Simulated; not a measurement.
SiC:

```
Si C
1.0
     0.00000    2.41751    2.41751
     2.41751    0.00000    2.41751
     2.41751    2.41751    0.00000
Si C
1 1
Direct
  0.00000 0.00000 0.00000
  0.50000 0.50000 0.50000
```

The cell was built by a generator and needn't be a form met in nature.

| Item | Value |
| --- | --- |
| Program | unnamed code |
| Task | relaxation of cell and atoms |
| Functional | B3LYP |
| Potentials or basis | built-in PAW |
| Cutoff | 420 eV (not typed: the program's choice for these potentials) |
| k mesh | 5 × 5 × 5 |
| Occupations | fermi-dirac, width 0.05 eV |
| Spin | no spin polarisation |

At the start: volume 14.13 Å³/atom.

Q: How do energy, volume and symmetry change on relaxing?

A: It ends after 11 steps and the volume is 8.20 Å³/atom (-42.0 %); space group Fm-3m (No. 225, to 0.05 Å).

Step by step:
```csv
step,energy change (eV),largest force (eV/Å),volume (Å³)
1,0.0000,0.0000,28.26
2,-0.9470,0.0000,24.32
3,-1.7772,0.0000,20.77
4,-2.2710,0.0000,17.58
5,-2.3218,0.0000,16.00
6,-2.3298,0.0000,16.47
7,-2.3302,0.0000,16.40
8,-2.3302,0.0000,16.41
9,-2.3274,0.0000,16.41
10,-2.3274,0.0000,16.39
11,-2.3274,0.0000,16.39
```

Final structure:
```
CELL_PARAMETERS angstrom
0.00000 2.01621 2.01621
2.01621 0.00000 2.01621
2.01621 2.01621 0.00000
ATOMIC_POSITIONS crystal
Si 0.00000 0.00000 0.00000
C 0.50000 0.50000 0.50000
```

Caveat: the k mesh is coarse (spacing up to 0.45 Å⁻¹), so the values aren't converged, least of all with exact exchange; the volume moved by over 15 %; the plane-wave basis is chosen anew once the cell has moved, so the energies of steps on either side of that aren't comparable; the pressure holds a Pulay correction of +0.3 GPa for the finite cutoff; the PAW data sets come from PBE, with cores solved anew for the run's functional, which leaves a small shift of forces and pressure.

The B3LYP cell relaxation behind this (2 atoms in its input) took 61 s (wall time) on one NVIDIA H100 GPU, with 2 threads of AMD EPYC 7R13 (Zen 3). The host was shared, so the time is rough. The program was a development build.
